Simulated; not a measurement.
Computed with DFT PBE, scalar-relativistic, plane waves, PAW. Settings: cutoff 420 eV, Γ-centred meshes spaced at most about 0.3 Å⁻¹, and about 0.25 Å⁻¹ or finer for metals (2π included), Gaussian smearing. No spin polarisation.

Formation energies are uncorrected and refer to the elements' standard structures at the same level (O₂ as a molecule).

These are static total energies at zero pressure. The comparison covers the computed candidates alone. Spin–orbit coupling, which can matter for Hf, is left out.

A search for Sr4HfO gave 6 distinct relaxed structures. Coordination counts Hf or Sr atoms around O (for each partner element, those within 1.25 times its shortest distance or 1.15 times the sum of covalent radii, where it is the nearest in units of that sum or under 1.3; a plus sign parts groups by distance over the sum of covalent radii). Cells relaxed within their symmetry can be saddle points.

Q: Which structure of Sr4HfO came out lowest?

A: The one with space group P-6m2 (No. 187), reached from: NbWSe4 type (P-6m2). It has a = 3.718 Å, c = 16.161 Å, 32.2 Å³/atom, no gap on the mesh. Sr on its first site has 3 Hf at 3.54 Å, 6 Sr at 3.72 Å and 3 Sr at 4.26 Å; Sr on its second site has 3 O at 2.67 Å, 1 Sr at 3.17 Å, 6 Sr at 3.72 Å and 3 Sr at 4.26 Å; Hf has 6 Sr at 3.54 Å and 6 Hf at 3.72 Å; O has 6 Sr at 2.67 Å. Its energy over the elements is −0.47 eV/atom. A negative formation energy is needed for stability but isn't enough: competing phases decide. An observed structure of this formula, if there is one, may be missing.

```
CELL_PARAMETERS angstrom
3.71789 0.00000 0.00000
-1.85895 3.21979 0.00000
0.00000 0.00000 16.16096
ATOMIC_POSITIONS crystal
Sr 0.66667 0.33333 0.67402
Sr 0.00000 0.00000 0.90182
Sr 0.00000 0.00000 0.09818
Sr 0.66667 0.33333 0.32598
Hf 0.00000 0.00000 0.50000
O 0.66667 0.33333 0.00000
```

Q: How much higher is the P-6m2 structure with 36.5 Å³/atom and coordination O 6 (reached from: NdAlCu4 type (P-6m2))?

A: 0.63 eV/atom. It has no gap on its mesh.

Q: How much higher is the P4/mmm structure with 36.0 Å³/atom and coordination O 4+2 (reached from: RbFeF4 type (P4/mmm))?

A: 250 meV/atom. It has no gap on its mesh.

Some types were kept out of the candidates beforehand, so the set may lack a known form.
